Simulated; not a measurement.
Computed with DFT PBE, scalar-relativistic, plane waves, PAW. Cutoff 420 eV, Γ-centred meshes of about 0.25 Å⁻¹ or finer for metals and 0.3 Å⁻¹ for insulators (2π included), Gaussian smearing. No spin polarisation.

All energies are static (0 K, no zero-point motion).

Two relaxed structures of GaIr₅:

A.

```yaml
crystal:
  lattice:
    - [2.76616, 0.00000, 0.00000]
    - [-1.38308, 2.39557, 0.00000]
    - [0.00000, 0.00000, 13.11226]
  atoms:
    - { symbol: Ga, position: [0.00000, 0.00000, 0.00000] }
    - { symbol: Ir, position: [0.33333, 0.66667, 0.16022] }
    - { symbol: Ir, position: [0.66667, 0.33333, 0.33151] }
    - { symbol: Ir, position: [0.66667, 0.33333, 0.83978] }
    - { symbol: Ir, position: [0.33333, 0.66667, 0.66849] }
    - { symbol: Ir, position: [0.00000, 0.00000, 0.50000] }
```

B.

```yaml
crystal:
  lattice:
    - [1.94259, -5.85358, 0.00000]
    - [1.94259, 5.85358, 0.00000]
    - [0.00000, 0.00000, 3.84004]
  atoms:
    - { symbol: Ga, position: [0.00000, 0.00000, 0.00000] }
    - { symbol: Ir, position: [0.67132, 0.32868, 0.00000] }
    - { symbol: Ir, position: [0.32868, 0.67132, 0.00000] }
    - { symbol: Ir, position: [0.16663, 0.83337, 0.50000] }
    - { symbol: Ir, position: [0.83337, 0.16663, 0.50000] }
    - { symbol: Ir, position: [0.50000, 0.50000, 0.50000] }
```

Problem. Which arrangement of the elements on these sites is preferred, and by what margin?

Solution. A is lower, by 11 meV/atom. The two share one framework of sites and differ in which element sits where. A has Ga and Ir ordered on fcc sites, space group P-3m1 (No. 164), 14.5 Å³/atom and no gap on its mesh; B has Ga and Ir ordered on fcc sites, space group Cmmm (No. 65), 14.6 Å³/atom and no gap. Counting all near atoms (those within 1.25 times the shortest distance at each site), A and B both have Ga 12, Ir 12. In A, Ga is surrounded by 6 Ir at 2.64 Å and 6 Ga at 2.77 Å; Ir on a site of symmetry 3m has 3 Ga at 2.64 Å and 9 Ir at 2.76–2.77 Å; around Ir on a second site of symmetry 3m lie 12 Ir at 2.73–2.77 Å; 1 more site not described. In B, Ga has 12 Ir at 2.73–2.79 Å; Ir on a site of symmetry m2m is surrounded by 10 Ir at 2.68–2.78 Å and 2 Ga at 2.79 Å; Ir on a second site of symmetry m2m has 10 Ir at 2.70–2.75 Å and 2 Ga at 2.74 Å; 1 more site not described. Both come from trial cells of a structure search.

For metals, differences of a few meV/atom aren't resolved. These runs have no spin–orbit coupling, which can matter for Ir. Trial moments fell under 0.15 μB along the way in P-3m1 and Cmmm; another start might hold them. With atoms moved at random, A and B came back.

Wall-clock times with 6 atoms in the input, where recorded: PBE single point (2 runs), 4 to 14 s each; PBE cell relaxation (2 runs), 24 to 38 s each. They ran on one thread of AMD EPYC 9R45 (Zen 5). Launch command: `dft run input.yaml --threads 1 --pin off --max-ram 2560MiB --backend cpu --events-out ev --progress --plain --runs-dir out`. The times give a sense of scale, and aren't a controlled comparison. The hosts were shared, so the times are rough. The program was a development build.
